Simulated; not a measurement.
## Pt-Re-Pt stack of (100) layers: electron–phonon coupling and resistivity

Wanted: the electron–phonon coupling λ, α²F(ω) and the phonon-limited resistivity of Pt-Re-Pt stack of (100) layers, on meshes from cheap to dear.

Main program and level: unnamed code; DFT PBE, scalar-relativistic, plane waves, PAW; PAW set soft_1.

## (1) Set-up

The cell holds 3 atoms: 2 Pt and 1 Re. Its edges and angles: a = 2.750 Å, b = 2.750 Å, c = 14.889 Å, α = 90.0°, β = 90.0°, γ = 90.0°. Vacuum lies along c.

## (2) Rough relaxation

Large forces or a large pressure at the start call for a first relaxation with loose thresholds.

input.yaml reads:

```yaml
crystal:
  lattice:
    - [2.74983, 0.0, 0.0]
    - [0.0, 2.74983, 0.0]
    - [0.0, 0.0, 14.88884]
  atoms:
    - { symbol: Pt, position: [0.0, 0.0, 0.36940419] }
    - { symbol: Re, position: [0.5, 0.5, 0.5] }
    - { symbol: Pt, position: [0.0, 0.0, 0.63059581] }
  periodic: [true, true, false]
kpoints:
  mp_grid: { grid: [8, 8, 1] }
hamiltonian:
  xc: pbe
  pseudopotentials: { kind: paw, paw: { folder: soft_1 } }
scf:
  occupations: { method: gaussian, width: 0.1 }
output:
  forces: true
  stress: true
  eigenvalues: true
relax:
  adjacent_minimum: "off"
  f_tol: 0.05
  max_steps: 80
  cell: { stress_2d_tol: 0.02 }
```

Run with:

```bash
$ dft run input.yaml --threads 4 --pin off --max-ram 12288MiB --backend cpu --events-out ev --progress --plain --runs-dir out
```

Numbers of over 12 decimals in the logs are rounded to 6 here.

The log of the run:

```text
Warning: crystal.periodic: the lattice vector that does not repeat stood 0.000° off the slab's normal, 14.889 Å along it as the deck builds it. The run solves the slab on a vector along the normal, 31.578 Å long, with every atom where it was (on the deck's vector they left 11.00 Å outside them, and the widest stretch free of ions among them is 1.94 Å). A fractional position that the run reports is one of the run's ce [...]
The last accepted step is kept in <dir> (removed where the run ends without a failure and the disk answers)
crystal.periodic: the lattice vector that does not repeat stood 0.000° off the slab's normal, 14.889 Å along it as the deck builds it. The run solves the slab on a vector along the normal, 31.578 Å long, with every atom where it was (on the deck's vector they left 11.00 Å outside them, and the widest stretch free of ions among them is 1.94 Å). A fractional position that the run reports is one of the run's cell, which [...]
Engine: dft, aarch64-unknown-linux-gnu
Pseudopotentials: kind: paw
Pseudopotential: Pt, paw, valence charge 18, recommended cutoff 420 eV (normal), soft_1/Pt.paw
Pseudopotential: Re, paw, valence charge 15, recommended cutoff 420 eV (normal), soft_1/Re.paw
Functional definition: PBE
  parameter kappa = 0.804
  parameter beta = 0.066725
  exchange = pbe_x(kappa = kappa, mu = beta*pi^2/3)
  correlation = pbe_c(beta = beta)
Crystal: 3 atoms, lattice volume = 238.777 Å³
Basis set: ecut = 420 eV, 4773 PW (Γ), exchange–correlation on 40×40×432 points (8 copies of the dense FFT grid, shifted against one another)
Bands: 31, of which v1, the nominal top of the filled ones, is band 26 counted from 1 (25 counted from 0)
Symmetry: 16 space group operations
Space group: P4/mmm (ITA 123), of the structure as read, at distance tolerance 6.2e-5 Å
k-points: 15 of 64
Non-local potential: Pt, projectors of the file, l = 0: 3, l = 1: 2, l = 2: 2, l = 3: 1
Non-local potential: Re, projectors of the file, l = 0: 3, l = 1: 2, l = 2: 2, l = 3: 1
PAW form: soft (Blöchl's): semilocal exchange-correlation on the pseudo side does not see the compensation charge
PAW one-centre angular grid: Pt, 590 points (default); XC on 64 Gauss nodes
PAW one-centre angular grid: Re, 590 points (default); XC on 64 Gauss nodes
Initial density: superposition of atomic densities (neutral atoms: chi_scale 0, normalization atom)
Initial wavefunctions: pseudopotential atomic-orbital guess
Functional: x = pbe(κ = 0.804, μ = 0.219515), c = pbe(β = 0.066725)
SCF iter   1: F=—  HF=-35919.420891 eV  |F-HF|=—  |Δ(HF+E_count)|=         —  Δρ=5.00e-2  dr2=1.61e1  ethr=3.10e-3  ⟨swp⟩=15.5  Hψ=3668  notcnv=0
preconditioner: auto → LDOS  [metal: Δε(μ)=0.071 eV  Ē_g=6.028 eV  σ=0.100 eV  W_gap=0.36  n_scr=20 (ndim 8)  ℏωp=12.5 eV  f_vac=0.751  D(μ)=5.35/eV (n_scr^D=20)  β→1.0]
SCF iter   2: F=—  HF=-35918.328557 eV  |F-HF|=—  |Δ(HF+E_count)|=    1.09e0  Δρ=3.72e-2  dr2=2.76e0  ethr=3.10e-3  ⟨swp⟩=4.1  Hψ=1456  notcnv=0  defer=12
SCF iter   3: F=—  HF=-35917.584578 eV  |F-HF|=—  |Δ(HF+E_count)|=   7.44e-1  Δρ=9.53e-3  dr2=7.06e-1  ethr=3.10e-3  ⟨swp⟩=3.1  Hψ=1253  notcnv=0  defer=13
SCF iter   4: F=—  HF=-35917.539581 eV  |F-HF|=—  |Δ(HF+E_count)|=   4.50e-2  Δρ=4.53e-3  dr2=1.39e-1  ethr=1.38e-3  ⟨swp⟩=2.4  Hψ=645  notcnv=0  defer=13
SCF iter   5: F=—  HF=-35917.536588 eV  |F-HF|=—  |Δ(HF+E_count)|=   2.99e-3  Δρ=1.43e-3  dr2=6.50e-3  ethr=2.72e-4  ⟨swp⟩=3.1  Hψ=913  notcnv=0  defer=13
SCF iter   6: F=—  HF=-35917.536301 eV  |F-HF|=—  |Δ(HF+E_count)|=   2.86e-4  Δρ=7.85e-4  dr2=5.03e-3  ethr=1.27e-5  ⟨swp⟩=3.9  Hψ=1162  notcnv=0  defer=12
SCF iter   7: F=—  HF=-35917.535443 eV  |F-HF|=—  |Δ(HF+E_count)|=   8.59e-4  Δρ=3.46e-4  dr2=5.31e-4  ethr=9.87e-6  ⟨swp⟩=2.7  Hψ=729  notcnv=0  defer=12
SCF iter   8: F=—  HF=-35917.535436 eV  |F-HF|=—  |Δ(HF+E_count)|=   7.01e-6  Δρ=7.77e-5  dr2=2.20e-5  ethr=1.04e-6  ⟨swp⟩=3.3  Hψ=944  notcnv=0  defer=11
SCF iter   9: F=—  HF=-35917.535445 eV  |F-HF|=—  |Δ(HF+E_count)|=   9.80e-6  Δρ=2.67e-5  dr2=3.23e-6  ethr=4.30e-8  ⟨swp⟩=3.9  Hψ=1047  notcnv=0  defer=11
SCF iter  10: F=—  HF=-35917.535445 eV  |F-HF|=—  |Δ(HF+E_count)|=   9.94e-8  Δρ=5.73e-6  dr2=1.57e-7  ethr=6.33e-9  ⟨swp⟩=2.9  Hψ=837  notcnv=0  defer=11
SCF iter  11: F=-35917.535446 eV  HF=-35917.535446 eV  |F-HF|=2.91e-9  |Δ(HF+E_count)|=   1.07e-7  Δρ=2.06e-6  dr2=1.92e-8  ethr=1.96e-10  ⟨swp⟩=17.6  Hψ=3068  notcnv=0
SCF 1 converged in 11 iterations: F = -35917.535446 eV  dr2 = 1.92e-8
  greatest PAW one-centre occupation: 1.000 electrons in one spin orbital (limit 2), on the Pt atom at site 2 (counted from 0), in its partial waves of l = 0
relax step   1: F+E_penalty+E_count = -35917.53544553 eV  Δ(F+E_penalty+E_count) = +0.000e0 eV  max|allowed force component| = 9.142e-1 eV/Å  Δτ_max = 0.0000 Å  P = -4.213 N/m  Ω = 238.777 Å³  fix = [c, alpha, beta]  reactions: c -0.000 N/m  (11 SCF iters, dr2 threshold 1.00e-7 eV, accepted)
Crystal: 3 atoms, lattice volume = 235.351 Å³
Basis set: ecut = 420 eV, 4701 PW (Γ), exchange–correlation on 40×40×432 points (8 copies of the dense FFT grid, shifted against one another)
Initial density: handed on by an earlier stage of this run
Initial wavefunctions: those handed on with the density
iter 1 solved again at ethr=2.08e-3 eV; its pass at ethr=3.10e-3 eV (dr2=1.06e0 eV) is discarded
SCF iter   1: F=—  HF=-35917.514220 eV  |F-HF|=—  |Δ(HF+E_count)|=         —  Δρ=1.58e-2  dr2=1.06e0  ethr=2.08e-3  ⟨swp⟩=1.8  Hψ=3455  notcnv=0
preconditioner: auto → LDOS  [insulator: Δε(μ)=0.125 eV  Ē_g=6.734 eV  σ=0.100 eV  W_gap=0.62  n_scr=20 (ndim 8)  ℏωp=12.6 eV  f_vac=0.763  D(μ)=2.37/eV (n_scr^D=12)  ε∞_Penn≈4.5  β→1.0]
SCF iter   2: F=—  HF=-35917.429315 eV  |F-HF|=—  |Δ(HF+E_count)|=   8.49e-2  Δρ=8.77e-3  dr2=2.31e-1  ethr=2.08e-3  ⟨swp⟩=2.9  Hψ=938  notcnv=0
SCF iter   3: F=—  HF=-35917.390199 eV  |F-HF|=—  |Δ(HF+E_count)|=   3.91e-2  Δρ=2.50e-3  dr2=6.76e-2  ethr=4.53e-4  ⟨swp⟩=3.1  Hψ=1035  notcnv=0  defer=11
SCF iter   4: F=—  HF=-35917.381319 eV  |F-HF|=—  |Δ(HF+E_count)|=   8.88e-3  Δρ=5.36e-4  dr2=7.01e-4  ethr=1.33e-4  ⟨swp⟩=3.0  Hψ=835  notcnv=0  defer=11
SCF iter   5: F=—  HF=-35917.381585 eV  |F-HF|=—  |Δ(HF+E_count)|=   2.66e-4  Δρ=1.27e-4  dr2=2.38e-5  ethr=1.37e-6  ⟨swp⟩=3.9  Hψ=1139  notcnv=0  defer=11
SCF iter   6: F=—  HF=-35917.381597 eV  |F-HF|=—  |Δ(HF+E_count)|=   1.27e-5  Δρ=3.24e-5  dr2=3.51e-6  ethr=4.67e-8  ⟨swp⟩=4.1  Hψ=1165  notcnv=0  defer=11
[...]
SCF iter   5: F=—  HF=-35917.612011 eV  |F-HF|=—  |Δ(HF+E_count)|=   2.29e-4  Δρ=1.21e-4  dr2=8.02e-5  ethr=7.33e-6  ⟨swp⟩=2.7  Hψ=737  notcnv=0  defer=12
SCF iter   6: F=—  HF=-35917.612050 eV  |F-HF|=—  |Δ(HF+E_count)|=   3.86e-5  Δρ=3.49e-5  dr2=6.04e-6  ethr=1.57e-7  ⟨swp⟩=3.3  Hψ=1010  notcnv=0  defer=12
SCF iter   7: F=—  HF=-35917.612042 eV  |F-HF|=—  |Δ(HF+E_count)|=   7.95e-6  Δρ=1.47e-5  dr2=8.40e-7  ethr=1.18e-8  ⟨swp⟩=3.8  Hψ=1115  notcnv=0  defer=12
SCF iter   8: F=—  HF=-35917.612027 eV  |F-HF|=—  |Δ(HF+E_count)|=   1.46e-5  Δρ=6.22e-6  dr2=2.07e-7  ethr=1.65e-9  ⟨swp⟩=3.2  Hψ=945  notcnv=0  defer=12
SCF iter   9: F=—  HF=-35917.612027 eV  |F-HF|=—  |Δ(HF+E_count)|=   9.24e-8  Δρ=4.52e-6  dr2=9.61e-8  ethr=4.07e-10  ⟨swp⟩=3.1  Hψ=952  notcnv=0  defer=12
SCF iter  10: F=—  HF=-35917.612027 eV  |F-HF|=—  |Δ(HF+E_count)|=   4.55e-9  Δρ=1.81e-6  dr2=1.31e-8  ethr=1.89e-10  ⟨swp⟩=2.2  Hψ=655  notcnv=0  defer=12
SCF iter  11: F=—  HF=-35917.612027 eV  |F-HF|=—  |Δ(HF+E_count)|=   2.09e-9  Δρ=2.38e-7  dr2=1.24e-10  ethr=2.57e-11  ⟨swp⟩=3.1  Hψ=953  notcnv=0  defer=12
SCF iter  12: F=—  HF=-35917.612027 eV  |F-HF|=—  |Δ(HF+E_count)|=  8.73e-10  Δρ=6.41e-8  dr2=2.58e-11  ethr=1.00e-12  ⟨swp⟩=3.5  Hψ=974  notcnv=0  defer=12
SCF iter  13: F=—  HF=-35917.612027 eV  |F-HF|=—  |Δ(HF+E_count)|=  7.28e-12  Δρ=3.47e-8  dr2=6.33e-12  ethr=1.00e-12  ⟨swp⟩=1.7  Hψ=543  notcnv=0  defer=12
SCF iter  14: F=-35917.612027 eV  HF=-35917.612027 eV  |F-HF|=2.33e-10  |Δ(HF+E_count)|=  1.75e-10  Δρ=7.39e-9  dr2=1.29e-13  ethr=1.00e-12  ⟨swp⟩=16.5  Hψ=3462  notcnv=0
SCF 3 converged in 14 iterations: F = -35917.612027 eV  dr2 = 1.29e-13
relax step   3: F+E_penalty+E_count = -35917.61202710 eV  Δ(F+E_penalty+E_count) = -7.658e-2 eV  max|allowed force component| = 2.023e-1 eV/Å  Δτ_max = 0.0695 Å  P = -0.903 N/m  Ω = 239.266 Å³  energy of the carried Pulay correction = -4.969e-5 eV  fix = [c, alpha, beta]  reactions: c -0.000 N/m  (14 SCF iters, accepted)
[...]
relax step   4: F+E_penalty+E_count = -35917.61531908 eV  Δ(F+E_penalty+E_count) = -3.292e-3 eV  max|allowed force component| = 3.238e-2 eV/Å  Δτ_max = 0.0202 Å  P = +0.115 N/m  Ω = 239.497 Å³  energy of the carried Pulay correction = -7.305e-5 eV  fix = [c, alpha, beta]  reactions: c +0.000 N/m  (6 SCF iters, dr2 threshold 3.00e-7 eV, accepted)
[...]
relax step   5: F+E_penalty+E_count = -35917.61541337 eV  Δ(F+E_penalty+E_count) = -9.429e-5 eV  max|allowed force component| = 1.220e-3 eV/Å  Δτ_max = 0.0031 Å  P = +0.008 N/m  Ω = 239.396 Å³  energy of the carried Pulay correction = -6.283e-5 eV  fix = [c, alpha, beta]  reactions: c +0.000 N/m  (6 SCF iters, dr2 threshold 1.71e-8 eV, accepted)
Initial wavefunctions: pseudopotential atomic-orbital guess (no wavefunctions were taken with the density)
iter 1 solved again at ethr=9.08e-7 eV; its pass at ethr=3.10e-3 eV (dr2=4.63e-4 eV) is discarded
SCF iter   1: F=—  HF=-35917.615135 eV  |F-HF|=—  |Δ(HF+E_count)|=         —  Δρ=2.59e-5  dr2=5.26e-8  ethr=9.08e-7  ⟨swp⟩=5.7  Hψ=5580  notcnv=0
eigensolver tolerance schedule: the retry pair's looser diagonalisation over-reported the residual by 8793.21 of it (diagonalisation noise at an unbounded share of the residual, at the tolerance the schedule requests for it); recorded, not acted on — ethr = c·dr2/N_el stays at c = 1.0e-1
preconditioner: auto → LDOS  [insulator: Δε(μ)=0.203 eV  Ē_g=6.347 eV  σ=0.100 eV  W_gap=0.63  n_scr=20 (ndim 8)  ℏωp=12.5 eV  f_vac=0.756  D(μ)=3.17/eV (n_scr^D=14)  ε∞_Penn≈4.9  β→1.0]
SCF iter   2: F=—  HF=-35917.615483 eV  |F-HF|=—  |Δ(HF+E_count)|=   3.48e-4  Δρ=3.19e-6  dr2=2.90e-8  ethr=1.03e-10  ⟨swp⟩=6.9  Hψ=2091  notcnv=0
SCF iter   3: F=—  HF=-35917.615479 eV  |F-HF|=—  |Δ(HF+E_count)|=   3.71e-6  Δρ=1.39e-6  dr2=5.08e-9  ethr=5.70e-11  ⟨swp⟩=4.1  Hψ=1101  notcnv=0
SCF iter   4: F=—  HF=-35917.615482 eV  |F-HF|=—  |Δ(HF+E_count)|=   3.12e-6  Δρ=3.92e-7  dr2=2.20e-10  ethr=9.97e-12  ⟨swp⟩=3.5  Hψ=909  notcnv=0
SCF iter   5: F=—  HF=-35917.615483 eV  |F-HF|=—  |Δ(HF+E_count)|=   5.67e-7  Δρ=1.96e-7  dr2=1.88e-10  ethr=1.00e-12  ⟨swp⟩=3.9  Hψ=1054  notcnv=0
SCF iter   6: F=—  HF=-35917.615483 eV  |F-HF|=—  |Δ(HF+E_count)|=   5.33e-9  Δρ=4.99e-8  dr2=1.56e-11  ethr=1.00e-12  ⟨swp⟩=2.7  Hψ=725  notcnv=0
SCF iter   7: F=—  HF=-35917.615483 eV  |F-HF|=—  |Δ(HF+E_count)|=   2.48e-8  Δρ=3.32e-8  dr2=2.98e-12  ethr=1.00e-12  ⟨swp⟩=14.9  Hψ=3754  notcnv=0
SCF iter   8: F=-35917.615483 eV  HF=-35917.615483 eV  |F-HF|=2.47e-10  |Δ(HF+E_count)|=  3.20e-10  Δρ=7.86e-9  dr2=1.66e-13  ethr=1.00e-12  ⟨swp⟩=8.0  Hψ=2415  notcnv=0
SCF 6 converged in 8 iterations: F = -35917.615483 eV  dr2 = 1.66e-13
relax step   6: F+E_penalty+E_count = -35917.61548259 eV  Δ(F+E_penalty+E_count) = -6.922e-5 eV  max|allowed force component| = 1.223e-3 eV/Å  Δτ_max = 0.0000 Å  P = +0.012 N/m  Ω = 239.396 Å³  fix = [c, alpha, beta]  reactions: c +0.000 N/m  stress off target by 1.20e-2 N/m on what of the cell is left free  SCF on the basis re-selected at this cell (its energy is not comparable with the rows above)  (8 SCF iters)
basis re-selected at this cell: Δ(F+E_penalty+E_count) = -6.922e-5 eV, ΔP = +0.004 N/m vs the last step (what re-selecting the basis moved, of the pressure what is left beyond the Pulay correction that the steps carried, after the strain that the cell walked since its last selection, with what the two solves' SCF thresholds leave and, on support functions, any second-order correction that the steps lacked; it is no m [...]
SCF converged after 8 iterations
Free energy (F): -35917.615483 eV
Harris-Foulkes:  -35917.615483 eV  (|F-HF|=2.47e-10)
Internal energy: -35917.599646 eV  (E = F + TS)
E sigma→0 (E₀):  -35917.607565 eV
Entropy (-TS):   -0.015836 eV (-5.279 meV/atom)
Fermi energy:    -4.968149 eV
--- Per-component energies (eV) ---
  E_band       = -1800.367963
  E_kinetic    = 1714.832244
  E_local      = -191152.189625  (includes V_loc(G=0)·N_el)
  E_nonlocal   = 488.128239
  E_hartree    = 94383.674414
  E_xc         = -819.502467
  E_vxc        = -830.438762  (∫ρ·V_xc dr)
  E_paw        = -27672.846022  (= ΣΔE_a)
  E_vpaw       = -788.051260  (= ΣTr[D̂ρ^β])
  E_aug_tail   = 0.002307  (compensation charges beyond the density's cutoff)
  E_ewald      = 87140.301264
  E_smearing   = -0.015836  (= −TS)
  E_closure    = 0.000000  (closes the sum)
  Σ components = -35917.615483   (vs F -35917.615483, Δ=0.00e0)
--- Forces (eV/Å), atoms counted from 1 ---
  atom   1  Pt     0.00000000    -0.00000000     0.00122274
  atom   2  Re    -0.00000000     0.00000000     0.00000000
  atom   3  Pt    -0.00000000     0.00000000    -0.00122274
  max |Σ_I F_I| component: 2.17e-19 eV/Å
--- 2D stress c σ (N/m, compression-positive) ---
        0.011961       0.000000      -0.000000
        0.000000       0.011961      -0.000000
       -0.000000      -0.000000       0.000000
  P = ½ c Tr σ = 0.0120 N/m
--- Band table (eV; the first three rows and the last of 15) ---
  k-point 0: bands = [... 22 lower, -7.0801, -6.4397, -6.1738, -5.9432, -4.8227, -3.4337, -3.4337, -3.3022, ... 1 higher]
  k-point 1: bands = [... 22 lower, -7.2287, -6.3909, -6.3015, -6.2216, -4.9201, -4.1842, -3.2863, -3.1437, ... 1 higher]
  k-point 2: bands = [... 22 lower, -7.3892, -6.9038, -6.8170, -5.6726, -5.4290, -3.6631, -3.1547, -2.9206, ... 1 higher]
  k-point 14: bands = [... 22 lower, -5.2082, -4.5436, -4.5393, -3.3925, -1.4721, -1.4721, -1.0016, 2.3502, ... 1 higher]
--- Relaxed structure (5 steps of the walk, 4 accepted, 1 SCFs on fresh bases) ---
  F+E_penalty+E_count = -35917.61548259 eV   max|allowed force component| = 1.223e-3 eV/Å   (the final SCF, on the basis selected at the relaxed cell)
  cell:  # Å, volume = 239.3962 Å³
    - [2.753395, 0, 0]
    - [0, 2.753395, 0]
    - [0, 0, 31.577680]
  atoms:
    - { symbol: Pt, position: [0, 0, 0.176915] }
    - { symbol: Re, position: [0.5, 0.5, 0.235749] }
    - { symbol: Pt, position: [0, 0, 0.294583] }
```

The job ended after 16 s (4 threads of Arm Neoverse V2, shared host; peak memory 0.61 GiB; 55 s of CPU time).

Relaxation path:

```csv
step,energy less that of the first step (eV),largest force component (eV/Å),volume (Å³)
1,0.0000,0.9142,238.78
2,0.1538,1.9316,235.35
3,-0.0766,0.2023,239.27
4,-0.0799,0.0324,239.50
5,-0.0800,0.0012,239.40
6*,-0.0800,0.0012,239.40
```

Relaxation steps marked * repeat the geometry before them on a plane-wave basis chosen anew for their cell, so energy and pressure can jump there. Relaxation step 2 was tried and not accepted.

Forces are held to the 16 operations that the run works with; a distortion that breaks them can't arise in this run.

```csv
cell as run,before,after,change
a (Å),2.750,2.753,+0.1 %
b (Å),2.750,2.753,+0.1 %
```

The atoms that moved most (Å, along periodic axes as changes of fractional coordinates times the final cell, across vacuum about the mean position):

```csv
atom,dx,dy,dz,length
Pt1,0.000,0.000,0.087,0.087
Pt3,0.000,0.000,-0.087,0.087
```

The relaxed structure:

```xyz
3
Lattice="2.7534 0.0000 0.0000 0.0000 2.7534 0.0000 0.0000 0.0000 31.5777" Properties=species:S:1:pos:R:3
Pt    0.0000    0.0000    5.5866
Re    1.3767    1.3767    7.4444
Pt    0.0000    0.0000    9.3023
```

Numbers from this step:

* metallic on mesh: yes
* gap on the k-mesh: 0 eV

The relaxation ends with a largest force component of 0.0012 eV/Å.

## (3) Relaxation

Lattice constant and positions set the bands and the force constants, so the cell is relaxed first.

input.yaml, the sections that differ from step 2:

```yaml
crystal:
  lattice:
    - [2.7533947807, 0.0, 0.0]
    - [0.0, 2.7533947807, 0.0]
    - [0.0, 0.0, 31.577680479]
  atoms:
    - { symbol: Pt, position: [0.0, 0.0, 0.1769153656] }
    - { symbol: Re, position: [0.5, 0.5, 0.2357494245] }
    - { symbol: Pt, position: [0.0, 0.0, 0.2945834834] }
  periodic: [true, true, false]
kpoints:
  mp_grid: { grid: [10, 10, 1] }
relax:
  adjacent_minimum: "off"
  f_tol: 0.005
  max_steps: 80
  cell: { stress_2d_tol: 0.02 }
# hamiltonian, scf, output: as in step 2
```

The log of the run:

```text
[the first part of the log is left out]
  E_vxc        = -830.280738  (∫ρ·V_xc dr)
  E_paw        = -27672.799905  (= ΣΔE_a)
  E_vpaw       = -787.995572  (= ΣTr[D̂ρ^β])
  E_aug_tail   = 0.002305  (compensation charges beyond the density's cutoff)
  E_ewald      = 86550.672889
  E_smearing   = -0.017693  (= −TS)
  E_closure    = -0.000000  (closes the sum)
  Σ components = -35917.522638   (vs F -35917.522638, Δ=0.00e0)
--- Forces (eV/Å), atoms counted from 1 ---
  atom   1  Pt    -0.00000000     0.00000000     0.00013001
[...]
-0.002464       0.000000      -0.000000
        0.000000      -0.002464      -0.000000
       -0.000000      -0.000000      -0.000000
  P = ½ c Tr σ = -0.0025 N/m
--- Band table (eV; the first three rows and the last of 21) ---
[...]
--- Relaxed structure (5 steps of the walk, 5 accepted, 1 SCFs on fresh bases) ---
[...]
cell:  # Å, volume = 241.4700 Å³
    - [2.765295, 0, 0]
    - [0, 2.765295, 0]
    - [0, 0, 31.577680479]
  atoms:
    - { symbol: Pt, position: [0, 0, 0.177376] }
    - { symbol: Re, position: [0.500000, 0.500000, 0.235749] }
    - { symbol: Pt, position: [0, 0, 0.294123] }
```

Run time: 17 s. Hardware: 4 threads; peak memory 0.63 GiB; 61 s of CPU time.

Relaxation path:

```csv
step,energy less that of the first step (eV),largest force component (eV/Å),volume (Å³)
1,0.0000,0.0595,239.40
2,-0.0018,0.0457,242.22
3,-0.0023,0.0096,241.53
4,-0.0023,0.0021,241.44
5,-0.0023,0.0000,241.47
6,-0.0026,0.0001,241.47
```

The log counts 1 steps on a newly chosen plane-wave basis, not all of them marked here; energy and pressure can jump at such steps.

```csv
cell as run,before,after,change
a (Å),2.753,2.765,+0.4 %
b (Å),2.753,2.765,+0.4 %
```

The atoms that moved most (Å, along periodic axes as changes of fractional coordinates times the final cell, across vacuum about the mean position):

```csv
atom,dx,dy,dz,length
Pt3,0.000,0.000,-0.015,0.015
Pt1,0.000,0.000,0.015,0.015
```

The relaxed structure:

```xyz
3
Lattice="2.7653 0.0000 0.0000 0.0000 2.7653 0.0000 0.0000 0.0000 31.5777" Properties=species:S:1:pos:R:3
Pt    0.0000    0.0000    5.6011
Re    1.3826    1.3826    7.4444
Pt    0.0000    0.0000    9.2877
```

The relaxation ends with a largest force component of 1.3e-4 eV/Å.

(Continued in part 2 of 3.)

[Logs are printed without paths, hosts, clocks, repeated set-up lines and the standing remarks that a program may print on its own settings, such as how far it seeks lower states.]

[Hosts, paths, dates, database ids (printed as entryN), source tags and the programs' standing remarks are cut or masked in the printed files.]
